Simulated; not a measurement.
## How settings move the G0W0 gap of CsCl (rocksalt)

CsCl (rocksalt), relaxed with r2SCAN; one-shot G0W0 without spin-orbit coupling. Spin-unpolarised throughout. Whether this structure exists isn't addressed.

```
CELL_PARAMETERS angstrom
0.00000 3.50229 3.50229
3.50229 0.00000 3.50229
3.50229 3.50229 0.00000
ATOMIC_POSITIONS crystal
Cs 0.00000 0.00000 0.00000
Cl 0.50000 0.50000 0.50000
```

Gaps are read over the mesh points alone. G0W0 here is at a finite number of bands, screening cutoff and k mesh, not at the basis limit.
```csv
start,potentials,frequency model,mesh,empty bands,screening cutoff (eV),Kohn-Sham gap (eV),G0W0 gap (eV),rough cost
PBE,PAW,contour deformation,4×4×4,139,80,4.92,7.22,40 core-seconds
PBE,PAW,contour deformation,4×4×4,323,140,4.92,7.40,2.7 core-minutes
PBE,PAW,contour deformation,4×4×4,593,210,4.92,7.50,12 core-minutes
PBE,PAW,contour deformation,6×6×6,139,80,4.92,7.22,4 core-minutes
PBE,PAW,Godby-Needs pole,4×4×4,323,140,4.92,7.40,5 core-minutes
PBE,norm-conserving,contour deformation,4×4×4,323,140,4.92,7.40,4 core-minutes
HSE06,PAW,contour deformation,4×4×4,323,140,6.17,7.97,8 core-minutes
LDA,PAW,contour deformation,4×4×4,323,140,4.49,7.28,2.8 core-minutes
r2SCAN,PAW,contour deformation,4×4×4,323,140,5.49,7.71,3 core-minutes
```

The quasiparticle gap on this mesh is 7.50 eV (X to Γ), against 4.92 eV from PBE: +2.58 eV. Renormalisation factors Z lie between 0.79 and 0.87.

Raising bands and cutoff together moves the gap by +0.18 eV (80 to 140 eV), then +0.10 eV (140 to 210 eV); the last step is still large, so the basis limit isn't reached. A 6×6×6 mesh in place of 4×4×4 changes the opening over PBE by 0.00 eV (the gap on the mesh by 0.00 eV). The Godby-Needs plasmon pole differs from contour deformation by 0.00 eV. Norm-conserving potentials (wave cutoff 789 eV against 420 eV) shift the quasiparticle gap by 0.00 eV and the PBE gap by 0.00 eV. Starting from HSE06 (6.17 eV against PBE's 4.92 eV) gives 7.97 eV, +0.57 eV from G0W0@PBE at the same screening cutoff. Starting from LDA (4.49 eV against PBE's 4.92 eV) gives 7.28 eV, -0.12 eV from G0W0@PBE at the same screening cutoff. Starting from r2SCAN (5.49 eV against PBE's 4.92 eV) gives 7.71 eV, +0.31 eV from G0W0@PBE at the same screening cutoff. r2SCAN runs take a wave cutoff of 500 eV.
